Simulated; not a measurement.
The calculation used an electronic-structure code, DFT PBE, scalar-relativistic, plane waves, PAW. All cells share a 420 eV cutoff and Γ-centred k meshes spaced at most about 0.3 Å⁻¹ (about 0.25 or finer for metals, 2π included). No spin polarisation.

These are static total energies at zero pressure.

Compare these two cells of TaSi5B2, each relaxed at this level.

1.

```yaml
crystal:
  lattice:
    - [3.21826, 0.00000, 0.00000]
    - [-1.60913, 2.78710, 0.00000]
    - [0.00000, 0.00000, 12.03284]
  atoms:
    - { symbol: Ta, position: [0.00000, 0.00000, 0.50000] }
    - { symbol: Si, position: [0.33333, 0.66667, 0.13694] }
    - { symbol: Si, position: [0.66667, 0.33333, 0.86306] }
    - { symbol: Si, position: [0.00000, 0.00000, 0.28781] }
    - { symbol: Si, position: [0.00000, 0.00000, 0.71219] }
    - { symbol: Si, position: [0.00000, 0.00000, 0.00000] }
    - { symbol: B, position: [0.33333, 0.66667, 0.62512] }
    - { symbol: B, position: [0.66667, 0.33333, 0.37488] }
```

2.

```yaml
crystal:
  lattice:
    - [3.18947, -3.19631, 0.00000]
    - [3.18947, 3.19631, 0.00000]
    - [-0.10009, 0.00000, 5.41003]
  atoms:
    - { symbol: Ta, position: [0.12922, 0.87078, 0.00000] }
    - { symbol: Si, position: [0.11294, 0.88706, 0.50000] }
    - { symbol: Si, position: [0.57689, 0.42311, 0.00000] }
    - { symbol: Si, position: [0.60087, 0.39913, 0.50000] }
    - { symbol: Si, position: [0.61610, 0.90442, 0.67700] }
    - { symbol: Si, position: [0.09558, 0.38390, 0.32300] }
    - { symbol: B, position: [0.62443, 0.93504, 0.05677] }
    - { symbol: B, position: [0.06496, 0.37557, 0.94323] }
```

Problem. Which is lower in energy, and by how much?

Solution. Cell 1 is lower, by 186 meV/atom. Cell 1 has space group P-3m1 (No. 164), 13.5 Å³/atom and no gap on its mesh; cell 2 has space group C2 (No. 5), 13.8 Å³/atom and no gap. Counting Si or Ta atoms around B (for each partner element, those within 1.25 times its shortest distance or 1.15 times the sum of covalent radii, where it is the nearest in units of that sum or under 1.3; a plus sign parts groups by distance over the sum of covalent radii), cell 1 has B 3+3 and cell 2 has B 2+3. Cell 1 and cell 2 both hold Si–Si nets. Even the lower one lies +0.20 eV/atom against the reference forms of the elements (uncorrected), so neither is stable at this level. In cell 1, Ta has 6 B at 2.39 Å and 2 Si at 2.55 Å; around Si on a site of symmetry 3m lie 6 Si at 2.48–2.60 Å; around B lie 3 Si at 2.13 Å and 3 Ta at 2.39 Å; 2 more sites not described. In cell 2, Ta has 4 B at 2.27–2.32 Å and 7 Si at 2.71–2.89 Å; Si on a site of symmetry 2 has 4 Si at 2.45 Å and 2 Ta at 2.71 Å; around B lie 1 Si at 2.06 Å, 2 Si at 2.24–2.34 Å and 2 Ta at 2.27–2.32 Å; 3 more sites not described. Both come from invented guesses. The lowest form computed isn't among them: it has space group R3m (No. 160), 13.4 Å³/atom and lies 53 meV/atom below the best shown.

These runs have no spin–orbit coupling, which can matter for Ta. Cells relaxed within their symmetry can be saddle points. Some types were kept out of the candidates beforehand, so the set may lack a known form.
